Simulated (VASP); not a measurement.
The system is Te2Pd.

```xyz
3
Lattice="4.1951 0.0000 0.0000 -2.0975 3.6330 0.0000 0.0000 0.0000 6.4422" Properties=species:S:1:pos:R:3 pbc="T T T"
Pd    0.0000    0.0000    0.0000
Te    0.0000    2.4220    1.7046
Te    2.0975    1.2110    4.7376
```

The cell was built by a generator and needn't be a form met in nature.

```yaml
Program: VASP 6.6.1
Task: relaxation of cell and atoms
Functional: PBE
Dispersion: D3(BJ)
Potentials_or_basis: VASP PAW PBE potentials, release 64 (Pd, Te)
Cutoff: 600 eV
k_mesh: 6 × 6 × 4
Occupations: fermi-dirac, width 0.02 eV
Spin: no spin polarisation
```

At the start: pressure -12.0 GPa; volume 32.73 Å³/atom.

How do energy, volume and symmetry change on relaxing?

Over 18 steps the energy falls by 486.4 meV/atom and the volume is 23.88 Å³/atom (-27.0 %); space group P-3m1 (No. 164, to 0.05 Å).

Step by step:
| step | energy change (eV) | largest force (eV/Å) | pressure (GPa) | volume (Å³) |
| --- | --- | --- | --- | --- |
| 1 | 0.0000 | 1.3642 | -11.99 | 98.18 |
| 2 | -0.9012 | 1.5652 | 14.11 | 67.30 |
| 3 | -1.2261 | 0.1474 | -0.06 | 75.55 |
| 4 | -1.2265 | 0.2029 | 0.44 | 75.14 |
| 5 | -1.3265 | 0.2299 | 0.40 | 74.46 |
| 6 | -1.4157 | 0.3186 | 0.31 | 73.39 |
| 7 | -1.3876 | 0.3894 | 1.57 | 70.56 |
| 8 | -1.4451 | 0.3545 | 0.67 | 72.24 |
| 9 | -1.4467 | 0.0173 | -1.84 | 73.66 |
| 10 | -1.4512 | 0.1434 | -0.72 | 72.99 |
| 11 | -1.4576 | 0.0649 | -0.11 | 72.11 |
| 12 | -1.4587 | 0.0477 | 0.30 | 71.54 |
| 13 | -1.4585 | 0.0550 | -0.41 | 71.88 |
| 14 | -1.4591 | 0.0049 | -0.02 | 71.69 |
| 15 | -1.4591 | 0.0035 | -0.03 | 71.69 |
| 16 | -1.4591 | 0.0026 | -0.03 | 71.70 |
| 17 | -1.4591 | 0.0008 | -0.02 | 71.66 |
| 18 | -1.4591 | 0.0024 | 0.00 | 71.64 |

Final structure:
```
Pd Te
1.0
     4.04526    0.00000    0.00000
    -2.02263    3.50330    0.00000
     0.00000    0.00000    5.05524
Pd Te
1 2
Direct
  0.00000 0.00000 0.00000
  0.33333 0.66667 0.27126
  0.66667 0.33333 0.72874
```

Caveat: the volume moved by over 15 % at a fixed basis, so the end points are rough.

Timing: the PBE+D3(BJ) cell relaxation behind this (3 atoms in its input) took 4.2 min of wall time on one MPI rank of Intel Xeon 6975P-C (Granite Rapids). Launch command: `mpirun -np 1 vasp_std > vasp.out`. The host was shared, so the time is rough.
